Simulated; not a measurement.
CdS: rattling a relaxed structure

The cell was reached from a generator's guess, though it ends in a space group that the part of the Crystallography Open Database at hand lists for this formula.

Computed with an electronic-structure code, DFT PBE, scalar-relativistic, plane waves, PAW. Plane waves to 420 eV, a k mesh through Γ of 6×6×4 on the computed 4-atom cell and Gaussian smearing (0.02 eV); no spin polarisation.

The cell below (4 atoms, space group P6_3mc (No. 186)) is relaxed within its symmetry.

```
Cd S
1.0
     4.19772    0.00000    0.00000
    -2.09886    3.63533    0.00000
     0.00000    0.00000    6.82294
Cd S
2 2
Direct
  0.33333 0.66667 0.00392
  0.66667 0.33333 0.50392
  0.33333 0.66667 0.38108
  0.66667 0.33333 0.88108
```

For the test a repeat of it with 8 atoms (edges 4.20, 6.82, 7.27 Å) was strained at random (σ = 1.5 % a component), the atoms were moved at random (σ = 0.10 Å), and all was relaxed again on a coarse 4×2×2 mesh (in the run’s order of axes) with 0.10 eV smearing, with no symmetry imposed.

Question: Does it come back?

Answer: It returns, within 1 meV/atom of the unmoved cell on that mesh and with the same symmetry when read at 0.1 Å (Pc at 0.01 Å, so small strains and shifts remain). So it is stable against the distortions that fit this cell and that this random move excites. Modes that don't fit the cell aren't tested.

Wall time of the runs, where recorded: PBE single point (8 atoms), 3.1 s; PBE cell relaxation (2 runs, 4 to 8 atoms), 6.7 to 17 s each. They ran on one thread of AMD EPYC 9R45 (Zen 5). The times give a sense of scale, and aren't a controlled comparison. The hosts were shared, and the program was a development build.
